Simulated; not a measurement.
**PtS (NiAs-type structure)**

Level of theory: DFT, PBE, scalar-relativistic, collinear spin; plane waves to 420 eV with PAW datasets, 10×10×6 k-mesh, Gaussian smearing of 0.05 eV; PAW files: the program's generated set soft_2.

```
Pt S
1.0
     3.73894    0.00000    0.00000
    -1.86947    3.23802    0.00000
     0.00000    0.00000    5.57100
Pt S
2 2
Direct
  0.00000 0.00000 0.00000
  0.00000 0.00000 0.50000
  0.33333 0.66667 0.25000
  0.66667 0.33333 0.75000
```

The cell came from substitution into a structure type; no database entry of this phase was matched, which doesn't show that none exists.

The geometry is fixed. Moments are started on Pt in several ways. Signs follow the order of those atoms. q is the propagation vector of an order in a doubled cell, in units of this cell's reciprocal vectors; doubled cells take an equivalent mesh or are counted from a ferromagnetic run in the same cell, unless said otherwise. Energies count from the first row, the state in which the cell was relaxed.

The starts:
- ferromagnetic
- no spin polarisation
- antiferromagnetic in the cell, signs +-
- antiparallel, q = (0, 0, 1/2), signs ++--
- antiparallel, q = (0, 1/2, 0), signs ++--
- antiparallel, q = (0, 1/2, 1/2), signs ++--
- small parallel moments

Which start ends lowest, and how far above it lies the solution without spin polarisation?

No start ends more than 0.5 meV/atom under the solution without spin polarisation, so no stable magnetic order is resolved.

```json
{"start": "ferromagnetic", "largest typed moment (μB)": "2.00", "ΔE (meV/atom)": "0.0", "gap on the mesh (eV)": "metal", "P (GPa)": "0.0", "final spin moments (μB)": "none"}
{"start": "no spin polarisation", "largest typed moment (μB)": "0.00", "ΔE (meV/atom)": "0.0", "gap on the mesh (eV)": "metal", "P (GPa)": "0.0", "final spin moments (μB)": "none"}
{"start": "antiferromagnetic in the cell, signs +-", "largest typed moment (μB)": "2.00", "ΔE (meV/atom)": "0.0", "gap on the mesh (eV)": "metal", "P (GPa)": "0.0", "final spin moments (μB)": "none"}
{"start": "antiparallel, q = (0, 0, 1/2), signs ++--", "largest typed moment (μB)": "2.00", "ΔE (meV/atom)": "0.0", "gap on the mesh (eV)": "metal", "P (GPa)": "0.0", "final spin moments (μB)": "none"}
{"start": "antiparallel, q = (0, 1/2, 0), signs ++--", "largest typed moment (μB)": "2.00", "ΔE (meV/atom)": "0.0", "gap on the mesh (eV)": "metal", "P (GPa)": "0.0", "final spin moments (μB)": "none"}
{"start": "antiparallel, q = (0, 1/2, 1/2), signs ++--", "largest typed moment (μB)": "2.00", "ΔE (meV/atom)": "0.0", "gap on the mesh (eV)": "metal", "P (GPa)": "0.1", "final spin moments (μB)": "none"}
{"start": "small parallel moments", "largest typed moment (μB)": "0.50", "ΔE (meV/atom)": "0.0", "gap on the mesh (eV)": "metal", "P (GPa)": "0.0", "final spin moments (μB)": "none"}
```

The moments vanished in all starts.

Only orders that fit these small cells were tried.

Scalar-relativistic only: spin–orbit splittings of the heavy atoms' levels are missing.

Run times: 8 of the runs behind this (inputs of 4 to 8 atoms) took 0.82 s to 4.4 min of wall time each (median 15 s), on 2 threads of AMD EPYC 9R45 (Zen 5). Among them: PBE cell relaxation (4 atoms), 14 s; PBE single point (6 runs, 4 to 8 atoms), 0.82 s to 4.4 min each. Launch command: `dft run input.yaml --threads 2 --pin off --max-ram 2662MiB --backend cpu --events-out ev --progress --plain --runs-dir out`. Each time covers all that its run computed. The hosts were shared, and the program was a development build.
